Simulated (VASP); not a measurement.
# Te2Mo (Pmn2_1) in VASP: notebook

Runs on Te2Mo. Level: LDA. Tasks: relaxation of cell and atoms.

All numbers are computed with VASP 6.6.1; they aren't measurements. Logs are shortened: lines on timing, memory, paths and dates and some standing lists are left out, and cuts for length are marked.

### Step 1. The structure

It takes space group Pmn2_1 (No. 31, orthorhombic). The conventional cell has a = 3.477 Å, b = 6.335 Å, c = 13.889 Å, α = 90.00°, β = 90.00°, γ = 90.00°. Te (site symmetry m) has 3 Mo at 2.81 to 2.83 Å as nearest neighbours. Te (site symmetry m) has 3 Mo at 2.69 to 2.70 Å as nearest neighbours. Around Te (site symmetry m) lie 3 Mo at 2.80 to 2.82 Å. Te (site symmetry m) has 3 Mo at 2.68 to 2.70 Å as nearest neighbours. Mo (site symmetry m) is surrounded by 6 Te at 2.69 to 2.82 Å and 2 Mo at 2.87 Å. Mo (site symmetry m) has 6 Te at 2.68 to 2.83 Å and 2 Mo at 2.87 Å as nearest neighbours.

The cell was built by a generator and needn't be a form met in nature.

### Step 2. Relaxation of cell and atoms, LDA

File INCAR:

```
ALGO = Normal ; EDIFF = 1E-6
EDIFFG = -0.01 ; ENCUT = 600
IBRION = 2 ; ISIF = 3
ISMEAR = 0 ; KPAR = 4
LASPH = True ; LCHARG = False
LREAL = False ; LWAVE = False
NELM = 80 ; NSW = 90
PREC = Accurate ; SIGMA = 0.03
```

File KPOINTS:

```
k-points
0
Gamma
  8 4 2
```

File POSCAR:

```
Te2Mo
1.0
    3.4770000000      0.0000000000      0.0000000000
    0.0000000000      6.3350000000      0.0000000000
    0.0000000000      0.0000000000     13.8890000000
Te Mo
8 4
Direct
    0.5000000000      0.7059000000      0.9035000000
    0.0000000000      0.2941000000      0.4035000000
    0.0000000000      0.6441000000      0.6551000000
    0.5000000000      0.3559000000      0.1551000000
    0.5000000000      0.1483000000      0.6107000000
    0.0000000000      0.8517000000      0.1107000000
    0.0000000000      0.1998000000      0.8600000000
    0.5000000000      0.8002000000      0.3600000000
    0.0000000000      0.4586000000      0.0149000000
    0.5000000000      0.5414000000      0.5149000000
    0.5000000000      0.0995000000      0.0000000000
    0.0000000000      0.9005000000      0.5000000000
```

Potentials or basis: VASP PAW LDA potentials, release 64 (Te, Mo_sv).

The run is started by

```console
> cat potpaw_LDA.64/Te/POTCAR potpaw_LDA.64/Mo_sv/POTCAR > POTCAR
> mpirun -np 4 vasp_std > vasp.out
```

OUTCAR:

```text
EDIFF = 1E-6
   EDIFFG = -0.01
   ENCUT = 600
   IBRION = 2
   ISIF = 3
   ISMEAR = 0
   LASPH = True
   LREAL = False
   NELM = 80
   NSW = 90
   PREC = Accurate

 ion  position               nearest neighbor table
   1  0.500  0.706  0.904-   9 2.81   9 2.81  11 2.83   6 3.49   6 3.49   7 3.63   7 3.63
   2  0.000  0.294  0.404-  10 2.81  10 2.81  12 2.83   5 3.49   5 3.49   8 3.63   8 3.63
   3  0.000  0.644  0.655-  10 2.69  10 2.69  12 2.70   5 3.64   5 3.64
   4  0.500  0.356  0.155-   9 2.69   9 2.69  11 2.70   6 3.64   6 3.64
   5  0.500  0.148  0.611-  12 2.80  12 2.80  10 2.82   2 3.49   2 3.49   3 3.64   3 3.64
   6  0.000  0.852  0.111-  11 2.80  11 2.80   9 2.82   1 3.49   1 3.49   4 3.64   4 3.64
   7  0.000  0.200  0.860-  11 2.68  11 2.68   9 2.70   1 3.63   1 3.63
   8  0.500  0.800  0.360-  12 2.68  12 2.68  10 2.70   2 3.63   2 3.63
   9  0.000  0.459  0.015-   4 2.69   4 2.69   7 2.70   1 2.81   1 2.81   6 2.82  11 2.87  11 2.87

  10  0.500  0.541  0.515-   3 2.69   3 2.69   8 2.70   2 2.81   2 2.81   5 2.82  12 2.87  12 2.87

  11  0.500  0.099  0.000-   7 2.68   7 2.68   4 2.70   6 2.80   6 2.80   1 2.83   9 2.87   9 2.87

  12  0.000  0.901  0.500-   8 2.68   8 2.68   3 2.70   5 2.80   5 2.80   2 2.83  10 2.87  10 2.87

  LATTYP: Found a simple orthorhombic cell.
 ALAT       =     3.4770000000
 B/A-ratio  =     1.8219729652
 C/A-ratio  =     3.9945355191

  Lattice vectors:

 A1 = (   3.4770000000,   0.0000000000,   0.0000000000)
 A2 = (   0.0000000000,   6.3350000000,   0.0000000000)
 A3 = (   0.0000000000,   0.0000000000,  13.8890000000)

Analysis of symmetry for initial positions (statically):
=====================================================================
 Subroutine PRICEL returns:
 Original cell was already a primitive cell.

 Routine SETGRP: Setting up the symmetry group for a
 simple orthorhombic supercell.

 Subroutine GETGRP returns: Found  4 space group operations
 (whereof  2 operations were pure point group operations)
 out of a pool of  8 trial point group operations.

The static configuration has the point symmetry C_1h.
 The point group associated with its full space group is C_2v.

Analysis of symmetry for dynamics (positions and initial velocities):
=====================================================================
 Subroutine PRICEL returns:
 Original cell was already a primitive cell.

 Routine SETGRP: Setting up the symmetry group for a
 simple orthorhombic supercell.

 Subroutine GETGRP returns: Found  4 space group operations
 (whereof  2 operations were pure point group operations)
 out of a pool of  8 trial point group operations.

The dynamic configuration has the point symmetry C_1h.
 The point group associated with its full space group is C_2v.

 Subroutine INISYM returns: Found  4 space group operations
 (whereof  2 operations are pure point group operations),
 and found     1 'primitive' translations

----------------------------------------------------------------------------------------

                                     Primitive cell

  volume of cell :     305.9302

  direct lattice vectors                    reciprocal lattice vectors
     3.477000000  0.000000000  0.000000000     0.287604257  0.000000000  0.000000000
     0.000000000  6.335000000  0.000000000     0.000000000  0.157853197  0.000000000
     0.000000000  0.000000000 13.889000000     0.000000000  0.000000000  0.071999424

  length of vectors
     3.477000000  6.335000000 13.889000000     0.287604257  0.157853197  0.071999424

  position of ions in fractional coordinates (direct lattice)
     0.500000000  0.705900000  0.903500000
     0.000000000  0.294100000  0.403500000
     0.000000000  0.644100000  0.655100000
     0.500000000  0.355900000  0.155100000
     0.500000000  0.148300000  0.610700000
     0.000000000  0.851700000  0.110700000
     0.000000000  0.199800000  0.860000000
     0.500000000  0.800200000  0.360000000
     0.000000000  0.458600000  0.014900000
     0.500000000  0.541400000  0.514900000
     0.500000000  0.099500000  0.000000000
     0.000000000  0.900500000  0.500000000

  ion indices of the primitive-cell ions
   primitive index   ion index
                 1           1
                 2           2
                 3           3
                 4           4
                 5           5
                 6           6
                 7           7
                 8           8
                 9           9
                10          10
                11          11
                12          12

----------------------------------------------------------------------------------------

 KPOINTS: k-points

Automatic generation of k-mesh.
 Grid dimensions read from file:
 generate k-points for:    8    4    2

 Generating k-lattice:

  Cartesian coordinates                     Fractional coordinates (reciprocal lattice)
     0.035950532  0.000000000  0.000000000     0.125000000  0.000000000  0.000000000
     0.000000000  0.039463299  0.000000000     0.000000000  0.250000000  0.000000000
     0.000000000  0.000000000  0.035999712     0.000000000  0.000000000  0.500000000

  Length of vectors
     0.035950532  0.039463299  0.035999712

  Shift w.r.t. Gamma in fractional coordinates (k-lattice)
     0.000000000  0.000000000  0.000000000

 Subroutine IBZKPT returns following result:
 ===========================================

 Found     30 irreducible k-points:

 Following reciprocal coordinates:
            Coordinates               Weight
  0.000000  0.000000  0.000000      1.000000
  0.125000  0.000000  0.000000      2.000000
  0.250000  0.000000  0.000000      2.000000
  0.375000  0.000000  0.000000      2.000000
  0.500000  0.000000  0.000000      1.000000
  0.000000  0.250000  0.000000      2.000000
[... 16 lines left out ...]
  0.250000  0.250000  0.500000      4.000000
  0.375000  0.250000  0.500000      4.000000
 [... further k-points ...]
   k-points           NKPTS =     30   k-points in BZ     NKDIM =     30   number of bands    NBANDS=     62
   number of dos      NEDOS =    301   number of ions     NIONS =     12
   total plane-waves  NPLWV = 169344
   dimension x,y,z NGX =    28 NGY =   54 NGZ =  112
   dimension x,y,z NGXF=    56 NGYF=  108 NGZF=  224
   ions per type =               8   4
   NGX,Y,Z   is equivalent  to a cutoff of  13.39, 14.17, 13.41 a.u.
   NGXF,Y,Z  is equivalent  to a cutoff of  26.78, 28.34, 26.81 a.u.
 SYSTEM =  unknown system
   PREC   = accura    normal or accurate (medium, high low for compatibility)
   ISTART =      0    job   : 0-new  1-cont  2-samecut
   ICHARG =      2    charge: 1-file 2-atom 10-const
   ISPIN  =      1    spin polarized calculation?
   LNONCOLLINEAR =      F non collinear calculations
   LSORBIT =      F    spin-orbit coupling
   LASPH  =      T    aspherical Exc in radial PAW
   ENCUT  =  600.0 eV  44.10 Ry    6.64 a.u.   6.94 12.65 27.74*2*pi/ulx,y,z
   NELM   =     80;   NELMIN=  2; NELMDL= -5     # of ELM steps
   EDIFF  = 0.1E-05   stopping-criterion for ELM
   LREAL  =      F    real-space projection
   EDIFFG = -.1E-01   stopping-criterion for IOM
   NSW    =     90    number of steps for IOM
   IBRION =      2    ionic relax: 0-MD 1-quasi-New 2-CG
   NFREE  =      1    steps in history (QN), initial steepest desc. (CG)
   ISIF   =      3    stress and relaxation
   ISYM   =      2    0-nonsym 1-usesym 2-fastsym
   POTIM  = 0.5000    time-step for ionic-motion
   TEBEG  =    0.0;   TEEND  =   0.0 temperature during run
   PSTRESS=    0.0 pullay stress
   NELECT =     104.0000    total number of electrons
   NUPDOWN=      -1.0000    fix difference up-down
   EMIN   =  10.00;   EMAX   =-10.00  energy-range for DOS
   EFERMI =   0.00;   METHOD = LEGACY
   ISMEAR =     0;   SIGMA  =   0.03  broadening in eV -4-tet -1-fermi 0-gaus
   EFERMI_NEDOS =   21; number of points for ismear=-14 and -15
   IALGO  =     38    algorithm
   IMIX   =      4    mixing-type and parameters
     AMIX     =   0.40;   BMIX     =  1.00
     AMIX_MAG =   1.60;   BMIX_MAG =  1.00
  volume/ion in A,a.u.               =      25.49       172.04
  Fermi-wavevector in a.u.,A,eV,Ry     =   1.142559  2.159123 17.761594  1.305440
  Thomas-Fermi vector in A             =   2.279256
   LORBIT       =      0    0 simple, 1 ext, 2 COOP (PROOUT), +10 PAW based schemes
   GGA     = CA    functional components
   LHFCALC =     F    Hartree Fock is set to
   AEXX    =    0.0000 exact exchange contribution
   IVDW    =     0    specifies the selected vdW correction
   LEPSILON=     F    determine dielectric tensor
   LRPA    =     F    only Hartree local field effects (RPA)
 conjugate gradient relaxation of ions
 non-spin polarized calculation
 Gauss-broadening in eV      SIGMA  =   0.03
  energy-cutoff  :      600.00
  volume of cell :      305.93
 maximum number of plane-waves:     10264
 NGX is ok and might be reduce to    28
   NGX = 13   NGY = 25   NGZ = 55

--------------------------------------- Ionic step        1  -------------------------------------------

 number of electron     104.0000000 magnetization

 Free energy of the ion-electron system (eV)
  ---------------------------------------------------
  ext. energy  EPLUGINS =         0.00000000
  ---------------------------------------------------
  free energy    TOTEN  =       -82.17451434 eV

  energy without entropy =      -82.17208179  energy(sigma->0) =      -82.17329806

------------------------ aborting loop because EDIFF is reached ----------------------------------------

  FORCE on cell =-STRESS in cart. coord.  units (eV):
  Direction    XX          YY          ZZ          XY          YZ          ZX
  --------------------------------------------------------------------------------------
  -------------------------------------------------------------------------------------
  Total       -5.5005206     -6.1985708     -5.5480715      0.0000000      0.0000000      0.0000000
  in kB      -28.8066056    -32.4623428    -29.0556334      0.0000000      0.0000000      0.0000000
  external PRESSURE =     -30.1081939 kB  Pullay stress =       0.0000000 kB
[... 119 lines left out ...]
  FREE ENERGIE OF THE ION-ELECTRON SYSTEM (eV)
  ---------------------------------------------------
  free  energy   TOTEN  =       -82.2610855249 eV

  energy  without entropy=      -82.2587797841  energy(sigma->0) =      -82.25993265

[... ionic steps 4 to 17 ...]

--------------------------------------- Ionic step       18  -------------------------------------------

 number of electron     103.9999999 magnetization

------------------------ aborting loop because EDIFF is reached ----------------------------------------

  FORCE on cell =-STRESS in cart. coord.  units (eV):
  Direction    XX          YY          ZZ          XY          YZ          ZX
  --------------------------------------------------------------------------------------
  -------------------------------------------------------------------------------------
  Total        0.1106065      0.0660095      0.1515372      0.0000000      0.0000000      0.0000000
  in kB        0.6149108      0.3669764      0.8424631      0.0000000      0.0000000      0.0000000
  external PRESSURE =       0.6081168 kB  Pullay stress =       0.0000000 kB
[... 77 lines left out ...]
  energy  without entropy=      -82.3187061664  energy(sigma->0) =      -82.31927723

--------------------------------------- Ionic step       20  -------------------------------------------

 number of electron     103.9999999 magnetization

 Free energy of the ion-electron system (eV)
  ---------------------------------------------------
  ext. energy  EPLUGINS =         0.00000000
  ---------------------------------------------------
  free energy    TOTEN  =       -82.31990627 eV

  energy without entropy =      -82.31878315  energy(sigma->0) =      -82.31934471

 E-fermi :   8.8787     XC(G=0): -10.8456

 val. band max:        8.8649713080   @ k =   0.1250   0.0000   0.0000
 cond. band min:       8.9036581617   @ k =   0.1250   0.2500   0.0000
 fundamental gap:      0.0386868537
 Fermi energy:         8.8786553696

 k-point     1 :       0.0000    0.0000    0.0000
  band No.  band energies     occupation
      1     -51.8666      2.00000
      2     -51.8666      2.00000
      3     -51.8009      2.00000
      4     -51.8008      2.00000
      5     -26.3437      2.00000
      6     -26.3437      2.00000
[... 1549 lines left out ...]
     61      11.0810      0.00000
     62      11.0810      0.00000

 [... further k-points ...]
[... 5 lines left out ...]
  --------------------------------------------------------------------------------------
  -------------------------------------------------------------------------------------
  Total       -0.0130508     -0.0192940      0.0106003      0.0000000      0.0000000      0.0000000
  in kB       -0.0725098     -0.1071972      0.0588951      0.0000000      0.0000000      0.0000000
  external PRESSURE =      -0.0402706 kB  Pullay stress =       0.0000000 kB
[... 27 lines left out ...]
  FREE ENERGIE OF THE ION-ELECTRON SYSTEM (eV)
  ---------------------------------------------------
  free  energy   TOTEN  =       -82.3199062703 eV

  energy  without entropy=      -82.3187831500  energy(sigma->0) =      -82.31934471

 reached required accuracy - stopping structural energy minimisation
```

It took 38 min on 4 MPI ranks of Intel Xeon Platinum 8559C (Emerald Rapids), shared host; peak memory 0.71 GiB.

What came out:

| Quantity | Value |
| --- | --- |
| Free energy | -82.3199 eV |
| Relaxed volume | 24.03 Å³/atom |
| Relaxed cell | a = 3.443 Å, b = 6.308 Å, c = 13.276 Å, α = 90.00°, β = 90.00°, γ = 90.00° |
| Space group after relaxing (to 0.05 Å) | Pmn2_1 (No. 31) |
| Energy gained by relaxing | 12.1 meV/atom |
| Ionic steps | 20 |
| Pressure after relaxing | 0.0 GPa |
| Largest force after relaxing | 0.009 eV/Å |
| Band gap on the k mesh | none (metal or under the smearing width) |

Forces in eV/Å, atoms in the order of the input:
```
Te   0.000  0.005  0.008
Te   0.000 -0.005  0.008
Te   0.000 -0.006 -0.003
Te   0.000  0.006 -0.003
Te   0.000 -0.002 -0.006
Te   0.000  0.002 -0.006
Te   0.000 -0.001  0.000
Te   0.000  0.001  0.000
Mo   0.000  0.002  0.009
Mo   0.000 -0.002  0.009
Mo   0.000  0.002 -0.009
Mo   0.000 -0.002 -0.009
```

Step by step:
```tsv
step	energy change (eV)	largest force (eV/Å)	pressure (GPa)	volume (Å³)
1	0.0000	0.2908	-3.01	305.93
2	0.1264	1.1015	5.33	285.20
3	-0.0866	0.2970	-0.06	297.62
4	-0.1026	0.1077	-0.09	296.28
5	-0.1032	0.0764	-0.08	295.98
6	-0.1125	0.0943	-0.05	294.92
7	-0.1185	0.1551	0.05	293.09
8	-0.1274	0.0649	-0.10	292.57
9	-0.1305	0.1220	-0.24	292.01
10	-0.1379	0.1212	0.04	290.23
11	-0.1389	0.1258	0.22	289.14
12	-0.1414	0.1114	-0.29	289.25
13	-0.1419	0.1078	-0.14	289.22
14	-0.1443	0.0621	0.05	288.43
15	-0.1445	0.0605	0.13	288.12
16	-0.1452	0.0200	-0.08	288.48
17	-0.1452	0.0240	-0.05	288.43
18	-0.1453	0.0199	0.06	288.19
19	-0.1453	0.0114	0.03	288.26
20	-0.1454	0.0092	0.00	288.37
```

Final structure:
```yaml
crystal:
  lattice:
    - [3.44311, 0.00000, 0.00000]
    - [0.00000, 6.30844, 0.00000]
    - [0.00000, 0.00000, 13.27633]
  atoms:
    - { symbol: Te, position: [0.50000, 0.70782, 0.90185] }
    - { symbol: Te, position: [0.00000, 0.29218, 0.40185] }
    - { symbol: Te, position: [0.00000, 0.64580, 0.66075] }
    - { symbol: Te, position: [0.50000, 0.35420, 0.16075] }
    - { symbol: Te, position: [0.50000, 0.14959, 0.61244] }
    - { symbol: Te, position: [0.00000, 0.85041, 0.11244] }
    - { symbol: Te, position: [0.00000, 0.20150, 0.85425] }
    - { symbol: Te, position: [0.50000, 0.79850, 0.35425] }
    - { symbol: Mo, position: [0.00000, 0.46081, 0.01432] }
    - { symbol: Mo, position: [0.50000, 0.53919, 0.51432] }
    - { symbol: Mo, position: [0.50000, 0.09746, 0.00059] }
    - { symbol: Mo, position: [0.00000, 0.90254, 0.50059] }
```

Spin-orbit coupling is left out, which matters for the levels of Te.

### Step 3. Relaxation of cell and atoms, LDA

This run uses another cell than the first one, of 24.03 Å³/atom, 0.943 times its volume.

INCAR: that of step 2 with these lines changed.

```diff
@@ -1,3 +1,3 @@
-ALGO = Normal ; EDIFF = 1E-6
-EDIFFG = -0.01 ; ENCUT = 600
+ALGO = Normal ; EDIFF = 1E-7
+EDIFFG = -0.005 ; ENCUT = 600
 IBRION = 2 ; ISIF = 3
```

KPOINTS is that of step 2.

File POSCAR:

```
Te2Mo                                   
1.0
    3.4431099527      0.0000000000      0.0000000000
    0.0000000000      6.3084358485      0.0000000000
    0.0000000000      0.0000000000     13.2763303246
  Te              Mo            
     8     4
Direct
     0.5000000000000000    0.7078164089482215    0.9018449819331430
     0.0000000000000000    0.2921835910517783    0.4018449819331432
     0.0000000000000000    0.6457971291577250    0.6607537090735800
     0.5000000000000000    0.3542028708422748    0.1607537090735802
     0.5000000000000000    0.1495918495321277    0.6124400124749269
     0.0000000000000000    0.8504081504678723    0.1124400124749269
     0.0000000000000000    0.2014983761343144    0.8542544460625182
     0.5000000000000000    0.7985016238656858    0.3542544460625181
     0.0000000000000000    0.4608137144732317    0.0143160550833403
     0.5000000000000000    0.5391862855267683    0.5143160550833402
     0.5000000000000000    0.0974589457723185    0.0005907953724879
     0.0000000000000000    0.9025410542276816    0.5005907953724882
```

Potentials or basis: VASP PAW LDA potentials, release 64 (Te, Mo_sv).

The run is started by

```console
> cat potpaw_LDA.64/Te/POTCAR potpaw_LDA.64/Mo_sv/POTCAR > POTCAR
> mpirun -np 4 vasp_std > vasp.out
```

Wall time 10 min (4 MPI ranks of Intel Xeon Platinum 8559C (Emerald Rapids), shared host); peak memory 0.66 GiB.

Results (log left out):

| Property | Result |
| --- | --- |
| Free energy | -82.3169 eV |
| Energy gained by relaxing | 0.0 meV/atom |
| Ionic steps | 6 |
| Pressure after relaxing | 0.0 GPa |
| Largest force after relaxing | 0.005 eV/Å |
| Band gap on the k mesh | none (metal or under the smearing width) |

Forces in eV/Å, atoms in the order of the input:
```
Te   0.000  0.001  0.001
Te   0.000 -0.001  0.001
Te   0.000 -0.001 -0.002
Te   0.000  0.001 -0.002
Te   0.000 -0.004 -0.001
Te   0.000  0.004 -0.001
Te   0.000  0.004  0.003
Te   0.000 -0.004  0.003
Mo   0.000  0.001 -0.002
Mo   0.000 -0.001 -0.002
Mo   0.000  0.004  0.002
Mo   0.000 -0.004  0.002
```

Final structure:
```
Te Mo
1.0
     3.44304    0.00000    0.00000
     0.00000    6.30806    0.00000
     0.00000    0.00000   13.27856
Te Mo
8 4
Direct
  0.50000 0.70792 0.90193
  0.00000 0.29208 0.40193
  0.00000 0.64567 0.66075
  0.50000 0.35433 0.16075
  0.50000 0.14950 0.61238
  0.00000 0.85050 0.11238
  0.00000 0.20153 0.85423
  0.50000 0.79847 0.35423
  0.00000 0.46086 0.01436
  0.50000 0.53914 0.51436
  0.50000 0.09758 0.00055
  0.00000 0.90242 0.50055
```

Levels at points of the mesh, in eV from the Fermi level:
```tsv
k point	band 48	band 49	band 50	band 51	band 52	band 53	band 54	band 55	band 56	band 57
(0.00, 0.00, 0.00)	-0.49	-0.41	-0.25	0.07	0.34	0.35	0.60	0.78	0.91	1.04
(0.50, 0.00, 0.00)	-1.85	-1.72	-1.72	-1.43	-1.43	0.94	0.94	1.13	1.13	1.17
(0.00, 0.50, 0.00)	-0.98	-0.97	-0.97	-0.61	-0.40	-0.17	-0.16	0.78	0.88	1.50
(0.50, 0.50, 0.00)	-1.99	-1.15	-1.15	-1.08	-1.08	0.97	0.97	1.00	1.00	1.74
(0.00, 0.00, 0.50)	-0.76	-0.12	-0.12	0.17	0.17	0.42	0.42	0.85	0.85	1.52
(0.50, 0.00, 0.50)	-1.83	-1.66	-1.66	-1.58	-1.58	0.91	0.91	1.11	1.11	1.22
(0.00, 0.50, 0.50)	-1.08	-0.98	-0.98	-0.45	-0.45	-0.11	-0.11	0.81	0.81	1.32
(0.50, 0.50, 0.50)	-1.97	-1.15	-1.15	-1.07	-1.07	0.94	0.94	1.02	1.02	1.62
```
